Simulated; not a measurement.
Mg2Ge (antifluorite), relaxed with r2SCAN in a plane-wave code. Space group Fm-3m (No. 225), cubic; conventional cell a = 6.366 Å, 21.50 Å³ an atom. Around Ge lie 8 Mg at 2.76 Å; around Mg lie 4 Ge at 2.76 Å.

The axes x, y and z are those of this cell:
```
Ge Mg
1.0
     0.00000    3.18310    3.18310
     3.18310    0.00000    3.18310
     3.18310    3.18310    0.00000
Ge Mg
1 2
Direct
  0.00000 0.00000 0.00000
  0.25000 0.25000 0.25000
  0.75000 0.75000 0.75000
```

Unstrained: The r2SCAN gap is indirect, 0.438 eV (Γ to X), below the direct gap of 1.669 eV at Γ. HSE06 gives an indirect gap of 0.512 eV, from Γ to X; the least direct gap is 1.752 eV at Γ. Meshes: r2SCAN 8×8×8, HSE06 6×6×6. Strains are changes of length per length. After each strain the atoms were relaxed again with r2SCAN within the symmetry that the strain leaves, so tilts or polar shifts that break it weren't tested; points keep the names that they have in the unstrained zone. The values are computed, spin-unpolarised, and not measurements.

Task: Apply uniaxial +5.93 % along z, other directions held. How far does the gap move, against the unstrained cell?

Result: r2SCAN: the gap goes from 0.438 to 0.300 eV (-0.138 eV); with r2SCAN the top three valence levels at Γ, degenerate before, become 2+1 from the top over 287 meV. HSE06: the gap goes from 0.512 to 0.372 eV (-0.140 eV). The r2SCAN energy rises by 27.0 meV an atom.

Task: One strain changed the r2SCAN stress by xx -1.86, yy -1.86, zz -1.86, xy +0.95, xz +0.95, yz +0.95 GPa (compression positive) and the gap by -0.116 eV (r2SCAN), -0.116 eV (HSE06). Which kind of strain was it, and roughly how large?

Result: Epitaxial +2.32 % in the plane normal to [111], free normal strain -0.90 %. The pattern of the stress gives the kind; the size needs the stiffness, so it is an estimate.

Task: Estimate what isotropic -4.15 % on every length does to the gap.

Result: r2SCAN: the gap goes from 0.438 to 0.324 eV (-0.114 eV). HSE06: the gap goes from 0.512 to 0.405 eV (-0.107 eV). The r2SCAN energy rises by 66.3 meV an atom.

The runs are scalar-relativistic, without spin-orbit coupling.

The meshes of the hybrids are coarse, so their gaps aren't converged to the digits shown.

The splittings at Γ are without spin-orbit coupling, which regroups them where it is of like size or larger.

Wall time of the runs with 3 atoms in the input: r2SCAN single point (4 runs), 1.4 to 4.6 s each; HSE06 single point (4 runs), 25 to 54 s each. They ran on 4 threads of Intel Xeon 6975P-C (Granite Rapids), where recorded. Launch command of the longest: `dft run input.yaml --threads 4 --pin off --max-ram 3686MiB --backend cpu --events-out ev --progress --plain --runs-dir out`. This isn't a like-for-like benchmark. Some hosts were shared with other jobs. The program was a development build.
